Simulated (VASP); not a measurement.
A run of VASP 6.6.1 is set up as follows.

File INCAR:

```
PREC = Accurate ; ENCUT = 520
EDIFF = 1E-6 ; ISMEAR = 0
SIGMA = 0.1 ; LREAL = F
LASPH = T ; NELM = 100
ALGO = Normal ; ISIF = 2
LWAVE = F ; LCHARG = T
LDIPOL = T ; IDIPOL = 3
DIPOL = 0.5 0.5 0.501 ; GGA = PE
IVDW = 12 ; LELF = T
LVHAR = T ; LVACPOTAV = T
NBANDS = 18
```

The input KPOINTS:

```
regular mesh
0
Gamma
  6 6 1
```

POSCAR

```
GaPH2
1.0
    3.7395700000      0.0000000000      0.0000000000
   -1.8697850000      3.2385626192      0.0000000000
    0.0000000000      0.0000000000     32.0000000000
Ga P H
1 1 2
Direct
    0.3333333333      0.6666666667      0.5119270833
    0.6666666667      0.3333333333      0.4880729167
    0.3333333333      0.6666666667      0.5597395833
    0.6666666667      0.3333333333      0.4449479167
```

Potentials or basis: VASP PAW PBE potentials, release 64 (Ga_d, P, H).

Command:

```sh
$ cat potpaw_PBE.64/Ga_d/POTCAR potpaw_PBE.64/P/POTCAR potpaw_PBE.64/H/POTCAR > POTCAR
$ mpirun -np 1 vasp_std > vasp.out
```

Task: What does it give for the largest force?

Result: 0.893 eV/Å.

Task: Predict the dispersion energy per atom.

Result: -0.098 eV.

Task: Predict the ionisation potential of the upper face.

Result: 6.15 eV.

Forces on the atoms (eV/Å):
```
Ga   0.000  0.000  0.300
P    0.000  0.000  0.235
H    0.000  0.000  0.358
H    0.000  0.000 -0.893
```

The PBE+D3(BJ) single point behind this (4 atoms in its input) needed 68 s on one MPI rank of Intel Xeon Platinum 8488C (Sapphire Rapids). The host was shared, so the time is rough.
